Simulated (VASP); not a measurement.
Write the native input for VASP 6.6.1 that does the following.

* Task: relaxation of cell and atoms
* Functional: PBEsol
* Potentials or basis: VASP PAW PBE potentials, release 64 (La, Te)
* Cutoff: 600 eV
* k mesh: 20 × 20 × 20
* Occupations: fermi-dirac, width 0.05 eV
* Spin: no spin polarisation
* Dipole correction: no
* Further INCAR settings: ALGO = Fast; EDIFF = 1e-06; IBRION = 2; EDIFFG = -0.005; NSW = 80; ISIF = 3

The structure of LaTe lies in POSCAR:

```
LaTe
1.0
    0.0000000000      3.2150000000      3.2150000000
    3.2150000000      0.0000000000      3.2150000000
    3.2150000000      3.2150000000      0.0000000000
La Te
1 1
Direct
    0.0000000000      0.0000000000      0.0000000000
    0.5000000000      0.5000000000      0.5000000000
```

The cell was built by a generator and needn't be a form met in nature.

These files were run (other wordings do the same):

INCAR

```
SYSTEM = LaTe
PREC = Accurate
ENCUT = 600
EDIFF = 1E-6
ISMEAR = -1
SIGMA = 0.05
LREAL = .False.
LASPH = .True.
NELM = 80
ALGO = Fast
ISIF = 3
LWAVE = .False.
LCHARG = .False.
GGA = PS
IBRION = 2
NSW = 80
EDIFFG = -0.005
```

KPOINTS

```
Automatic mesh
0
Gamma
  20 20 20
  0 0 0
```

Potentials or basis: VASP PAW PBE potentials, release 64 (La, Te).

The run is started by

```bash
$ cat potpaw_PBE.64/La/POTCAR potpaw_PBE.64/Te/POTCAR > POTCAR
$ mpirun -np 1 vasp_std > vasp.out
```

It gave:

```
Relaxed volume                         : 32.61 Å³/atom
Relaxed cell                           : a = 4.518 Å, b = 4.518 Å, c = 4.518 Å, α = 60.00°, β = 60.00°, γ = 60.00°
Space group after relaxing (to 0.05 Å) : Fm-3m (No. 225)
Energy gained by relaxing              : 2.2 meV/atom
Ionic steps                            : 3
Pressure after relaxing                : 0.0 GPa
Band gap on the k mesh                 : none (metal or under the smearing width)
```

Caveat: the PAW data sets were made with another functional, which shifts forces and pressure a little.

Run time: 8 min on 1 thread of Intel(R) Xeon(R) 6975P-C (Granite Rapids) (shared host), peak memory 0.55 GiB.
